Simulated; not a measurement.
## Rigid-band transport of added carriers in RbScS$_{2}$ (computed with an electronic-structure code)

Space group R-3m (No. 166), 4 atoms in the cell of the first input below: a = 7.864 Å, b = 7.864 Å, c = 7.864 Å, α = 28.20°, β = 28.20°, γ = 28.20°.

The volume is a measured one, the structure type a prototype's, with its volume kept and shape and atoms relaxed (pressure 0.8 GPa with this functional, without spin–orbit coupling). Functional: r2SCAN.

Spin–orbit coupling is left out. Kohn–Sham gap between the band edges found on a fine mesh: 2.11 eV.

Levels at points 0.012 Å⁻¹ about the band edges give the masses:

```yaml
crystal:
  lattice:
    - [1.9156309107, 1.105990022, 7.5466259561]
    - [-1.9156309107, 1.105990022, 7.5466259561]
    - [0.0, -2.2119800439, 7.5466259561]
  atoms:
    - { symbol: Rb, position: [0.5, 0.5, 0.5] }
    - { symbol: Sc, position: [0.0, 0.0, 0.0] }
    - { symbol: S, position: [0.2718894846, 0.2718894846, 0.2718894846] }
    - { symbol: S, position: [0.7281105154, 0.7281105154, 0.7281105154] }
basis:
  ecutwfc: 500
  ecutrho_ratio: 4
kpoints:
  mp_grid: { grid: [10, 10, 10] }
hamiltonian:
  xc: r2scan
scf:
  occupations: { method: gaussian, width: 0.05 }
output:
  forces: true
  stress: true
  eigenvalues: true
  eigenstates:
    kpoints:
      - [0.0, 0.0, 0.0]
      - [0.003658586, -0.003658586, 0.0]
      - [-0.003658586, 0.003658586, 0.0]
      - [0.002112285, 0.002112285, -0.004224571]
      - [-0.002112285, -0.002112285, 0.004224571]
      - [0.014412994, 0.014412994, 0.014412994]
      - [-0.014412994, -0.014412994, -0.014412994]
      - [0.004080622, -0.001093399, -0.002987223]
      - [-0.004080622, 0.001093399, 0.002987223]
      - [0.012778536, 0.007604515, 0.010191526]
      - [-0.012778536, -0.007604515, -0.010191526]
      - [0.011685137, 0.011685137, 0.007204303]
      - [-0.011685137, -0.011685137, -0.007204303]
      - [0.01165316, 0.007428589, 0.005882289]
      - [-0.01165316, -0.007428589, -0.005882289]
      - [0.0, -0.5, -0.5]
      - [0.003658586, -0.503658586, -0.5]
      - [-0.003658586, -0.496341414, -0.5]
      - [0.002112285, -0.497887715, -0.504224571]
      - [-0.002112285, -0.502112285, -0.495775429]
      - [0.014412994, -0.485587006, -0.485587006]
      - [-0.014412994, -0.514412994, -0.514412994]
      - [0.004080622, -0.501093399, -0.502987223]
      - [-0.004080622, -0.498906601, -0.497012777]
      - [0.012778536, -0.492395485, -0.489808474]
      - [-0.012778536, -0.507604515, -0.510191526]
      - [0.011685137, -0.488314863, -0.492795697]
      - [-0.011685137, -0.511685137, -0.507204303]
      - [0.01165316, -0.492571411, -0.494117711]
      - [-0.01165316, -0.507428589, -0.505882289]
    de_dk: true
    e_range: [-1.652540869228, 1.653019662498]
```

```bash
dft run input.yaml --threads 4 --pin off --max-ram 9216MiB --backend cpu --events-out ev --progress --plain --runs-dir out
```

Time: 7.4 s on 4 threads of Intel(R) Xeon(R) 6975P-C (Granite Rapids), on a shared host, peak memory 0.82 GiB.

Edges at k = (0.000, 0.000, 0.000) and (0.000, -0.500, -0.500); masses in electron masses along fixed Cartesian directions (which need not be the axes of a valley), negative for hole-like bands, for at most the three nearest levels of the same spin at these k-points, within 0.3 eV:

```
      edge  band  from the edge (meV)  degeneracy       x       y      z     111
   valence     1                    0           2  -0.750  -0.750   -3.1  -1.112
   valence     2                    0           2  -0.241  -0.241   -3.1  -0.337
conduction     1                    0           1   0.806   0.471  0.845   1.791
```

These curvatures agree with the slopes at the same points. They hold at the edge alone, and further out the bands need not be parabolic. Degenerate bands can be warped: each is named by its order in energy along a direction and has no mass tensor of its own.

The states of the whole zone with their velocity products:

```yaml
crystal:
  lattice:
    - [1.9156309107, 1.105990022, 7.5466259561]
    - [-1.9156309107, 1.105990022, 7.5466259561]
    - [0.0, -2.2119800439, 7.5466259561]
  atoms:
    - { symbol: Rb, position: [0.5, 0.5, 0.5] }
    - { symbol: Sc, position: [0.0, 0.0, 0.0] }
    - { symbol: S, position: [0.2718894846, 0.2718894846, 0.2718894846] }
    - { symbol: S, position: [0.7281105154, 0.7281105154, 0.7281105154] }
basis:
  ecutwfc: 500
  ecutrho_ratio: 4
kpoints:
  mp_grid: { grid: [10, 10, 10] }
hamiltonian:
  xc: r2scan
scf:
  occupations: { method: gaussian, width: 0.05 }
output:
  forces: true
  stress: true
  eigenvalues: true
  states_by_energy: { minimum_broadening: 0.05 }
```

```bash
dft run input.yaml --threads 4 --pin off --max-ram 9216MiB --backend cpu --events-out ev --progress --plain --runs-dir out
```

Time: 4.3 min on 4 threads of Intel(R) Xeon(R) 6975P-C (Granite Rapids), on a shared host, peak memory 1.9 GiB.

From that table, at a constant relaxation time τ with Fermi–Dirac weights and rigid bands:

```json
{"T (K)": "600", "doping (cm⁻³)": "n 1e19", "μ − E_F (eV)": "0.905", "σ_xx/τ (10²⁰/Ω m s)": "0.00427", "S_xx (μV/K)": "-465", "Lorenz (10⁻⁸ V²/K²)": "1.90", "ħω_p,xx (eV)": "0.145"}
{"T (K)": "600", "doping (cm⁻³)": "p 1e19", "μ − E_F (eV)": "-0.908", "σ_xx/τ (10²⁰/Ω m s)": "0.00483", "S_xx (μV/K)": "452", "Lorenz (10⁻⁸ V²/K²)": "1.58", "ħω_p,xx (eV)": "0.154"}
{"T (K)": "600", "doping (cm⁻³)": "n 1e20", "μ − E_F (eV)": "1.033", "σ_xx/τ (10²⁰/Ω m s)": "0.0424", "S_xx (μV/K)": "-272", "Lorenz (10⁻⁸ V²/K²)": "1.94", "ħω_p,xx (eV)": "0.455"}
{"T (K)": "600", "doping (cm⁻³)": "p 1e20", "μ − E_F (eV)": "-1.036", "σ_xx/τ (10²⁰/Ω m s)": "0.0474", "S_xx (μV/K)": "257", "Lorenz (10⁻⁸ V²/K²)": "1.61", "ħω_p,xx (eV)": "0.482"}
{"T (K)": "600", "doping (cm⁻³)": "n 1e21", "μ − E_F (eV)": "1.224", "σ_xx/τ (10²⁰/Ω m s)": "0.392", "S_xx (μV/K)": "-111", "Lorenz (10⁻⁸ V²/K²)": "2.16", "ħω_p,xx (eV)": "1.385"}
{"T (K)": "600", "doping (cm⁻³)": "p 1e21", "μ − E_F (eV)": "-1.235", "σ_xx/τ (10²⁰/Ω m s)": "0.398", "S_xx (μV/K)": "83", "Lorenz (10⁻⁸ V²/K²)": "1.97", "ħω_p,xx (eV)": "1.396"}
{"T (K)": "900", "doping (cm⁻³)": "n 1e19", "μ − E_F (eV)": "0.778", "σ_xx/τ (10²⁰/Ω m s)": "0.00403", "S_xx (μV/K)": "-524", "Lorenz (10⁻⁸ V²/K²)": "1.85", "ħω_p,xx (eV)": "0.140"}
{"T (K)": "900", "doping (cm⁻³)": "p 1e19", "μ − E_F (eV)": "-0.783", "σ_xx/τ (10²⁰/Ω m s)": "0.00427", "S_xx (μV/K)": "500", "Lorenz (10⁻⁸ V²/K²)": "1.57", "ħω_p,xx (eV)": "0.145"}
{"T (K)": "900", "doping (cm⁻³)": "n 1e20", "μ − E_F (eV)": "0.963", "σ_xx/τ (10²⁰/Ω m s)": "0.04", "S_xx (μV/K)": "-328", "Lorenz (10⁻⁸ V²/K²)": "1.86", "ħω_p,xx (eV)": "0.443"}
{"T (K)": "900", "doping (cm⁻³)": "p 1e20", "μ − E_F (eV)": "-0.968", "σ_xx/τ (10²⁰/Ω m s)": "0.042", "S_xx (μV/K)": "304", "Lorenz (10⁻⁸ V²/K²)": "1.60", "ħω_p,xx (eV)": "0.454"}
{"T (K)": "900", "doping (cm⁻³)": "n 1e21", "μ − E_F (eV)": "1.198", "σ_xx/τ (10²⁰/Ω m s)": "0.375", "S_xx (μV/K)": "-152", "Lorenz (10⁻⁸ V²/K²)": "1.95", "ħω_p,xx (eV)": "1.354"}
{"T (K)": "900", "doping (cm⁻³)": "p 1e21", "μ − E_F (eV)": "-1.207", "σ_xx/τ (10²⁰/Ω m s)": "0.355", "S_xx (μV/K)": "125", "Lorenz (10⁻⁸ V²/K²)": "1.95", "ħω_p,xx (eV)": "1.318"}
```

Task: Which of the dopings listed at 600 K has the largest power factor S²σ/τ along x?

Result: n 1e19: 0.93, p 1e19: 0.99, n 1e20: 3.1, p 1e20: 3.1, n 1e21: 4.8, p 1e21: 2.7 (10¹¹ W/m K² s), so n 1e21 cm⁻³, if τ is the same for all. Along z the largest is 1.6, for n 1e20 cm⁻³, as the crystal conducts unlike along its axes.

Caveats: melting, decomposition and changes of phase at these temperatures weren't checked; no scattering is computed, and the gap isn't corrected.
